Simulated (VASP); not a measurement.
Wanted: the native input for a VASP 6.6.1 run.

- Task: single point
- Functional: PBE
- Potentials or basis: VASP PAW PBE potentials, release 64 (Nb_sv, Te)
- Cutoff: 520 eV
- k mesh: 5 × 5 × 3
- Occupations: gaussian, width 0.05 eV
- Spin: collinear spin, ferromagnetic start
- Starting moments: [0.5, 0.0, 0.0] μB
- Fixed moment: 4 μB
- Hubbard terms: Nb d U = 4 eV
- Further INCAR settings: ALGO = Normal; EDIFF = 1e-06

The structure of NbTe2 lies in POSCAR:

```
NbTe2
1.0
    4.0628993100      0.0000000000      0.0000000000
   -2.0314496500      3.5185740100      0.0000000000
    0.0000000000      0.0000000000      6.5542998300
Nb Te
1 2
Direct
    0.0000000000      0.0000000000      0.0000000000
    0.3333333333      0.6666666667      0.2520000000
    0.6666666667      0.3333333333      0.7480000000
```

Measurements of this composition are mostly on another form, of space group No. 12.

These files were run (other wordings do the same):

INCAR

```
SYSTEM = NbTe2
PREC = Accurate
ENCUT = 520
EDIFF = 1E-6
ISMEAR = 0
SIGMA = 0.05
LREAL = .FALSE.
LASPH = .TRUE.
NELM = 80
ALGO = Normal
ISIF = 2
LWAVE = .FALSE.
LCHARG = .FALSE.
ISPIN = 2
MAGMOM = 0.5 0 0
LORBIT = 11
NUPDOWN = 4
LMAXMIX = 4
LDAU = .TRUE.
LDAUTYPE = 2
LDAUL = 2 -1
LDAUU = 4 0
LDAUJ = 0 0
LDAUPRINT = 1
GGA = PE
```

KPOINTS

```
regular mesh
0
G
  5 5 3
  0 0 0
```

Potentials or basis: VASP PAW PBE potentials, release 64 (Nb_sv, Te).

Launch:

```bash
$ cat potpaw_PBE.64/Nb_sv/POTCAR potpaw_PBE.64/Te/POTCAR > POTCAR
$ mpirun -np 1 vasp_std > vasp.out
```

It gave:

```yaml
Pressure: 4.2 GPa
Largest_force: 0.595 eV/Å
Net_moment: 4.00 μB per cell
Site_moments: Nb +2.08; Te +0.38 μB
Valence_electrons_inside_the_program's_atomic_spheres: Nb 10.71; Te 3.39
```

Caveat: the moment is held away from its start; this functional lacks dispersion, which binds the layers, so the pressure and a relaxed spacing across them are unreliable; the total moment is fixed, so each spin has its own Fermi level; the U is typed as a test and isn't derived for this compound.

Run time: 59 s on 1 thread of Intel(R) Xeon(R) Platinum 8259CL CPU @ 2.50GHz (Skylake/Cascade Lake) (shared host), peak memory 0.24 GiB.
